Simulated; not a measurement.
All numbers below come from DFT PBE, scalar-relativistic, plane waves, PAW, and for the lanthanide a 4f-in-core norm-conserving potential. All cells share a 690 eV cutoff and Γ-centred k meshes spaced at most about 0.3 Å⁻¹ (about 0.25 or finer for metals, 2π included). No spin polarisation.

Temperature and zero-point effects are left out.

Two relaxed structures of Ho₃Hf:

A.

Space group Pm-3n (No. 223). a = 6.130 Å, b = 6.130 Å, c = 6.130 Å, α = 90.00°, β = 90.00°, γ = 90.00°
| atom | site | symmetry | x | y | z |
| --- | --- | --- | --- | --- | --- |
| Ho | 6c | -4m.2 | 0.2500 | 0.0000 | 0.5000 |
| Hf | 2a | m-3. | 0.0000 | 0.0000 | 0.0000 |

B.

Space group Fm-3m (No. 225). a = 7.651 Å, b = 7.651 Å, c = 7.651 Å, α = 90.00°, β = 90.00°, γ = 90.00°
| atom | site | symmetry | x | y | z |
| --- | --- | --- | --- | --- | --- |
| Ho | 8c | -43m | 0.2500 | 0.7500 | 0.7500 |
| Ho | 4b | m-3m | 0.5000 | 0.0000 | 0.0000 |
| Hf | 4a | m-3m | 0.0000 | 0.0000 | 0.0000 |

**Question.** Which form is favoured at zero pressure, and by what margin per atom?

**Answer.** B is lower, by 118 meV/atom. A has the A15 type, space group Pm-3n (No. 223), 28.8 Å³/atom and no gap on its mesh; B has the BiF3 (D0_3) type, space group Fm-3m (No. 225), 28.0 Å³/atom and no gap. Counting all near atoms (those within 1.25 times the shortest distance at each site; a plus sign parts nearer from farther groups), A has Ho 2+12, Hf 12 and B has Ho 8+6, Hf 8+6. Even the lower one lies +0.26 eV/atom against the reference forms of the elements (uncorrected), so neither is stable at this level. Both come from invented guesses. The lowest form computed isn't among them: it has the Cu3Au (L1_2) type, space group Pm-3m (No. 221), 27.7 Å³/atom and lies 151 meV/atom below the best shown.

Spin–orbit coupling, which can matter for Hf, is left out. Cells relaxed within their symmetry can be saddle points. Some candidate types were left out of the draw beforehand, so a known form may be missing.

The lanthanide is trivalent by construction, without f bands, f moments or other valences.
